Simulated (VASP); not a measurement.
TiI2:

```
Ti I
1.0
     0.00000    3.66704    3.66704
     3.66704    0.00000    3.66704
     3.66704    3.66704    0.00000
Ti I
1 2
Direct
  0.00000 0.00000 0.00000
  0.25000 0.25000 0.25000
  0.75000 0.75000 0.75000
```

The cell comes from a database or a generator and needn't be the stable form of this composition.

* Program: VASP 6.6.1
* Task: relaxation of cell and atoms
* Functional: PBE
* Potentials or basis: VASP PAW PBE potentials, release 54 (Ti_sv, I)
* Cutoff: 600 eV
* k mesh: 6 × 6 × 6
* Occupations: fermi-dirac, width 0.05 eV
* Spin: no spin polarisation

At the start: pressure -2.8 GPa; volume 32.87 Å³/atom.

Where does the relaxation end?

Over 3 steps the energy falls by 25.9 meV/atom and the volume is 30.14 Å³/atom (-8.3 %); space group Fm-3m (No. 225, to 0.05 Å).

Step by step:
```csv
step,energy change (eV),largest force (eV/Å),pressure (GPa),volume (Å³)
1,0.0000,0.0000,-2.76,98.62
2,-0.0775,0.0000,-0.15,90.75
3,-0.0777,0.0000,-0.02,90.41
```

Final structure:
```
Ti I
1.0
     0.00000    3.56235    3.56235
     3.56235    0.00000    3.56235
     3.56235    3.56235    0.00000
Ti I
1 2
Cartesian
  0.0000 0.0000 0.0000
  1.7812 1.7812 1.7812
  5.3435 5.3435 5.3435
```

Run time: the PBE cell relaxation behind this (3 atoms in its input) took 56 s of wall time on one MPI rank of Intel Xeon 6975P-C (Granite Rapids). The command was `mpirun -np 1 vasp_std > vasp.out`. The host was shared with other jobs.
